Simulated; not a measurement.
A trial cell of Ga₂SnSe₄, before relaxation:

```cif
data_structure
_symmetry_space_group_name_H-M 'I422'
_symmetry_Int_Tables_number 97
_cell_length_a 7.4000
_cell_length_b 7.4000
_cell_length_c 6.2000
_cell_angle_alpha 90.000
_cell_angle_beta 90.000
_cell_angle_gamma 90.000
_cell_volume 339.51
loop_
_atom_site_label
_atom_site_type_symbol
_atom_site_symmetry_multiplicity
_atom_site_Wyckoff_symbol
_atom_site_fract_x
_atom_site_fract_y
_atom_site_fract_z
_atom_site_occupancy
Ga1 Ga 4 c 0.50000 0.00000 0.00000 1
Sn1 Sn 2 a 0.00000 0.00000 0.00000 1
Se1 Se 8 j 0.67800 0.82200 0.25000 1
```

The calculation used DFT PBE, scalar-relativistic, plane waves, PAW. Cutoff 420 eV, Gaussian smearing, Γ-centred meshes. Cell and atoms relax first on a coarse mesh, the cell is then made exact in the group found at 0.06 to 0.08 Å, and last on a converged mesh; the steps can't lower the symmetry of their start. No spin polarisation.

A guess keeps its type if space group and coordination stay and the shape of the cell changes little (axis ratios within about 15 %, angles within 6°); the volume may change.

Problem. Will the relaxed cell still be of the starting type?

Solution. It keeps its type. The symmetry stays I422 (No. 97). The volume per atom grows by 8.8 %, from 24.3 to 26.4 Å³. The shortest distance goes from 2.42 Å (Ga–Se) to 2.45 Å (Ga–Se). The ratio c/a of the conventional cell changes by a factor of 0.98. Counting neighbours within 15 % of an atom's shortest distance, the start has Ga 4, Se 2, Sn 8 and the end Ga 4, Se 2, Sn 8.

The last run used a 6×6×6 mesh for its 7-atom cell and Gaussian smearing of 0.02 eV. A later test with randomly moved atoms led to a structure 13 meV/atom lower, so this end is a saddle point or a shallow minimum. Another cell of the same search, in I4, lies 13 meV/atom lower, so this cell isn't the stable form at this level.

Run times: 3 of the runs behind this (PBE cell relaxation; inputs of 7 atoms) took 42 s to 2.6 min of wall time each, on one thread of Intel Xeon Platinum 8259CL (Skylake/Cascade Lake). Launch command: `dft run input.yaml --threads 1 --pin off --max-ram 2560MiB --backend cpu --events-out ev --progress --plain --runs-dir out`. The hosts were shared, so the times are rough. The program was a development build.
